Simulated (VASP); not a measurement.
# CuO (F-43m) in VASP: settings compared, part 2 of 3

VASP 6.6.1.

## 3. Single point, r2SCAN+U, collinear spin, ferromagnetic start

Contents of INCAR:

```
PREC = Accurate
ENCUT = 520
EDIFF = 1E-6
ISMEAR = 0
SIGMA = 0.05
LREAL = False
LASPH = True
NELM = 60
ALGO = Normal
ISIF = 2
LWAVE = False
LCHARG = True
ISPIN = 2
MAGMOM = 0.6 0
LORBIT = 11
NUPDOWN = 0
LMAXMIX = 4
LDAU = True
LDAUTYPE = 2
LDAUL = 2 -1
LDAUU = 6 0
LDAUJ = 0 0
LDAUPRINT = 1
METAGGA = R2SCAN
LMIXTAU = True
LELF = True
LVHAR = True
NBANDS = 20
```

Contents of KPOINTS:

```
Automatic mesh
0
Gamma
  7 7 7
```

Contents of POSCAR:

```
CuO
1.0
    0.0000000000      2.3272527300      2.3272527300
    2.3272527300      0.0000000000      2.3272527300
    2.3272527300      2.3272527300      0.0000000000
Cu O
1 1
Direct
    0.0000000000      0.0000000000      0.0000000000
    0.2500000000      0.2500000000      0.2500000000
```

Potentials or basis: VASP PAW PBE potentials, release 64 (Cu, O).

On the command line:

```sh
cat potpaw_PBE.64/Cu/POTCAR potpaw_PBE.64/O/POTCAR > POTCAR
mpirun -np 1 vasp_std > vasp.out
```

Wall time 25 s (1 thread of Intel Xeon 6975P-C (Granite Rapids), shared host); peak memory 0.16 GiB.

Results (log left out):

```
Free energy                                           : -15.6293 eV
Pressure                                              : -16.1 GPa
Net moment                                            : 0.00 μB per cell
Valence electrons inside the program's atomic spheres : Cu 9.93; O 4.90
```

Eigenvalues of the final occupation matrices:
| site | spin | trace | eigenvalues |
| --- | --- | --- | --- |
| site 1 d | 1 | 4.66 | 0.91 0.91 0.91 0.97 0.97 |
| site 1 d | 2 | 4.66 | 0.91 0.91 0.91 0.97 0.97 |

Caveat: the PAW data sets were made with another functional, which shifts forces and pressure a little; the total moment is fixed, so each spin has its own Fermi level. The state reached can hang on the start; a lower one may exist.

## 4. Optical spectrum, PBE

Contents of INCAR:

```
  PREC = Accurate
  ENCUT = 520
  EDIFF = 1E-6
  ISMEAR = 0
  SIGMA = 0.02
  LREAL = False
  LASPH = True
  NELM = 80
  ALGO = Normal
  ISIF = 2
  LWAVE = False
  LCHARG = False
  GGA = PE
  LOPTICS = True
  NBANDS = 56
  NEDOS = 1000
  CSHIFT = 0.1
```

Contents of KPOINTS:

```
Automatic mesh
0
Gamma
  10 10 10
```

POSCAR is that of step 3.

Potentials or basis: VASP PAW PBE potentials, release 64 (Cu, O).

On the command line:

```sh
cat potpaw_PBE.64/Cu/POTCAR potpaw_PBE.64/O/POTCAR > POTCAR
mpirun -np 1 vasp_std > vasp.out
```

OUTCAR:

```text
PREC = Accurate
   ENCUT = 520
   EDIFF = 1E-6
   ISMEAR = 0
   LREAL = False
   LASPH = True
   NELM = 80
   ISIF = 2
   GGA = PE

 ion  position               nearest neighbor table
   1  0.000  0.000  0.000-   2 2.02   2 2.02   2 2.02   2 2.02
   2  0.250  0.250  0.250-   1 2.02   1 2.02   1 2.02   1 2.02

  LATTYP: Found a face centered cubic cell.
 ALAT       =     4.6545054600

  Lattice vectors:

 A1 = (   0.0000000000,   2.3272527300,   2.3272527300)
 A2 = (   2.3272527300,   0.0000000000,   2.3272527300)
 A3 = (   2.3272527300,   2.3272527300,   0.0000000000)

Analysis of symmetry for initial positions (statically):
=====================================================================
 Subroutine PRICEL returns:
 Original cell was already a primitive cell.

 Routine SETGRP: Setting up the symmetry group for a
 face centered cubic supercell.

 Subroutine GETGRP returns: Found 24 space group operations
 (whereof 24 operations were pure point group operations)
 out of a pool of 48 trial point group operations.

The static configuration has the point symmetry T_d .

Analysis of symmetry for dynamics (positions and initial velocities):
=====================================================================
 Subroutine PRICEL returns:
 Original cell was already a primitive cell.

 Routine SETGRP: Setting up the symmetry group for a
 face centered cubic supercell.

 Subroutine GETGRP returns: Found 24 space group operations
 (whereof 24 operations were pure point group operations)
 out of a pool of 48 trial point group operations.

The dynamic configuration has the point symmetry T_d .

 Subroutine INISYM returns: Found 24 space group operations
 (whereof 24 operations are pure point group operations),
 and found     1 'primitive' translations

----------------------------------------------------------------------------------------

                                     Primitive cell

  volume of cell :      25.2093

[... 125 lines left out ...]

 number of electron      16.9999985 magnetization

 Free energy of the ion-electron system (eV)
  ---------------------------------------------------
  ext. energy  EPLUGINS =         0.00000000
  ---------------------------------------------------
  free energy    TOTEN  =        -9.49612593 eV

  energy without entropy =       -9.49521682  energy(sigma->0) =       -9.49567138

 E-fermi :   3.0483     XC(G=0): -10.5765

 val. band max:        3.0476642935   @ k =   0.3000   0.2000   0.1000
 cond. band min:       3.0592538750   @ k =   0.5000   0.0000   0.0000
 fundamental gap:      0.0115895815
 Fermi energy:         3.0482791390

 k-point     1 :       0.0000    0.0000    0.0000
  band No.  band energies     occupation
      1     -15.2077      2.00000
      2      -1.2925      2.00000
      3      -1.2925      2.00000
      4      -1.2925      2.00000
      5       1.2348      2.00000
      6       1.2348      2.00000
[... 541 lines left out ...]
     19      31.2100      0.00000
     20      32.0005      0.00000

 [... further k-points ...]

 [bands above 20 left out]

------------------------ aborting loop because EDIFF is reached ----------------------------------------

  FORCE on cell =-STRESS in cart. coord.  units (eV):
  Direction    XX          YY          ZZ          XY          YZ          ZX
  --------------------------------------------------------------------------------------
  -------------------------------------------------------------------------------------
  Total       -1.4544646     -1.4544646     -1.4544646      0.0000000     -0.0000000      0.0000000
  in kB      -92.4385457    -92.4385457    -92.4385457      0.0000000     -0.0000000      0.0000000
  external PRESSURE =     -92.4385457 kB  Pullay stress =       0.0000000 kB

 VOLUME and BASIS-vectors are now :
 -----------------------------------------------------------------------------
  energy-cutoff  :      520.00
  volume of cell :       25.21
      direct lattice vectors                 reciprocal lattice vectors
     0.000000000  2.327252730  2.327252730    -0.214845596  0.214845596  0.214845596
     2.327252730  0.000000000  2.327252730     0.214845596 -0.214845596  0.214845596
     2.327252730  2.327252730  0.000000000     0.214845596  0.214845596 -0.214845596

 POSITION                                       TOTAL-FORCE (eV/Angst)
 -----------------------------------------------------------------------------------
      0.00000      0.00000      0.00000        -0.000000      0.000000     -0.000000
      1.16363      1.16363      1.16363         0.000000     -0.000000      0.000000
 -----------------------------------------------------------------------------------
    total drift:                                0.000000      0.000000     -0.000001

  FREE ENERGIE OF THE ION-ELECTRON SYSTEM (eV)
  ---------------------------------------------------
  free  energy   TOTEN  =        -9.4961259267 eV

  energy  without entropy=       -9.4952168246  energy(sigma->0) =       -9.49567138

 electrical conductivity sigma (Mega S m-1) (frequency dependency in vasprun.xml)
  --------------------------------------------------------------------------------------
       0.070       0.000      -0.000
       0.000       0.070       0.000
      -0.000       0.000       0.070

  frequency dependent IMAGINARY DIELECTRIC FUNCTION (independent particle, no local field effects) density-density
     E(ev)      X         Y         Z        XY        YZ        ZX
  --------------------------------------------------------------------------------------------------------------
     0.00000    -0.00000    -0.00000    -0.00000     0.00000     0.00000    -0.00000
     1.22541     0.17403     0.17403     0.17403    -0.00000     0.00000     0.00000
     2.45081     1.10197     1.10197     1.10197    -0.00000     0.00000     0.00000
     3.67622     0.01854     0.01854     0.01854    -0.00000     0.00000     0.00000
     4.90162     2.38129     2.38129     2.38129    -0.00000    -0.00000    -0.00000
     6.12703     1.98980     1.98980     1.98980    -0.00000     0.00000     0.00000
[... 92 lines left out ...]
   120.08970     0.00000     0.00000     0.00000    -0.00000     0.00000     0.00000
   121.31511     0.00000     0.00000     0.00000    -0.00000     0.00000     0.00000

  frequency dependent      REAL DIELECTRIC FUNCTION (independent particle, no local field effects) density-density
     E(ev)        X           Y           Z          XY          YZ          ZX
  --------------------------------------------------------------------------------------------------------------
     0.00000   342.38077   342.38077   342.38077    -0.00000    -0.00000    -0.00000
     1.22541    -4.34141    -4.34141    -4.34141     0.00000     0.00000     0.00000
     2.45081    -0.81268    -0.81268    -0.81268    -0.00000     0.00000    -0.00000
     3.67622     3.19885     3.19885     3.19885    -0.00000     0.00000    -0.00000
     4.90162     2.40433     2.40433     2.40433     0.00000     0.00000     0.00000
     6.12703     3.45323     3.45323     3.45323    -0.00000     0.00000    -0.00000
[... 92 lines left out ...]
   120.08970     0.94835     0.94835     0.94835    -0.00000    -0.00000     0.00000
   121.31511     0.94961     0.94961     0.94961    -0.00000    -0.00000     0.00000

  frequency dependent IMAGINARY DIELECTRIC FUNCTION (independent particle, no local field effects) current-current
     E(ev)      X         Y         Z        XY        YZ        ZX
  --------------------------------------------------------------------------------------------------------------
     0.00000   243.01950   243.01950   243.01950    -0.00000     0.00000    -0.00000
     1.22541     0.17794     0.17794     0.17794    -0.00000    -0.00000    -0.00000
     2.45081     1.11681     1.11681     1.11681     0.00000     0.00000     0.00000
     3.67622     0.01804     0.01804     0.01804     0.00000    -0.00000     0.00000
     4.90162     2.40223     2.40223     2.40223     0.00000    -0.00000     0.00000
     6.12703     1.99410     1.99410     1.99410    -0.00000    -0.00000     0.00000
[... 92 lines left out ...]
   120.08970     0.00000     0.00000     0.00000     0.00000     0.00000     0.00000
   121.31511     0.00000     0.00000     0.00000     0.00000     0.00000     0.00000

  frequency dependent      REAL DIELECTRIC FUNCTION (independent particle, no local field effects) current-current
     E(ev)        X           Y           Z          XY          YZ          ZX
  --------------------------------------------------------------------------------------------------------------
     0.00000   -37.01628   -37.01628   -37.01628     0.00000     0.00000     0.00000
     1.22541    -0.27593    -0.27593    -0.27593    -0.00000    -0.00000     0.00000
     2.45081     0.14051     0.14051     0.14051    -0.00000     0.00000     0.00000
     3.67622     3.65951     3.65951     3.65951     0.00000    -0.00000     0.00000
     4.90162     2.60004     2.60004     2.60004    -0.00000    -0.00000     0.00000
     6.12703     3.55703     3.55703     3.55703     0.00000     0.00000     0.00000
[... 92 lines left out ...]
   120.08970     0.94881     0.94881     0.94881     0.00000     0.00000    -0.00000
   121.31511     0.95006     0.95006     0.95006     0.00000     0.00000    -0.00000
```

stdout:

```text
POSCAR found type information on POSCAR CuO
 POSCAR found :  2 types and       2 ions
 scaLAPACK will be used
 LDA part: xc-table for (Slater+PW92), standard interpolation
 POSCAR, INCAR and KPOINTS ok, starting setup
 FFT: planning ... GRIDC
 FFT: planning ... GRID_SOFT
 FFT: planning ... GRID
 WAVECAR not read
 entering main loop
 optical routines
 imaginary and real dielectric function
 recalculating local potential from charge density
 direction            1
 direction            2
 direction            3
```

Wall time 50 s (1 thread of Intel Xeon Platinum 8259CL at 2.50GHz (Skylake/Cascade Lake), shared host); peak memory 0.19 GiB.

What came out:

```yaml
Free_energy: -9.4961 eV
Pressure: -9.2 GPa
Band_gap_on_the_k_mesh: none (metal or under the smearing width)
```

Dielectric function (mean over the directions given):
```
energy (eV)  real part  imaginary part
       0.37     -28.05           45.70
       1.35      -2.37            1.49
       2.33      -0.90            3.57
       3.43       2.51            0.45
       4.41       3.13            2.53
       5.51       2.83            0.56
       6.49       3.28            1.80
       7.47       2.62            1.65
       8.58       3.47            1.10
       9.56       2.97            0.99
      10.66       1.58            1.43
      11.64       1.48            2.47
      12.74       0.84            2.59
      13.72       0.60            4.38
      14.70       0.36            1.96
      15.81      -0.39            1.42
      16.79       0.18            1.24
      17.89       0.15            1.36
      18.87       0.06            0.43
      19.97       0.53            0.22
```

Caveat: spectra need much finer meshes, so this one isn't converged; independent-particle spectra lack excitons; the intraband (Drude) part of a metal's response may be missing; an odd number of electrons without spin polarisation forces a metal; a magnetic or distorted state may lie lower; the run has no spin polarisation; semilocal functionals often make such compounds metallic where correlation or magnetic order opens a gap, which also shifts bond lengths. With open d or f shells a metallic result of PBE can be an artefact of self-interaction; +U or a hybrid may open a gap.

[end of part 2 of 3]
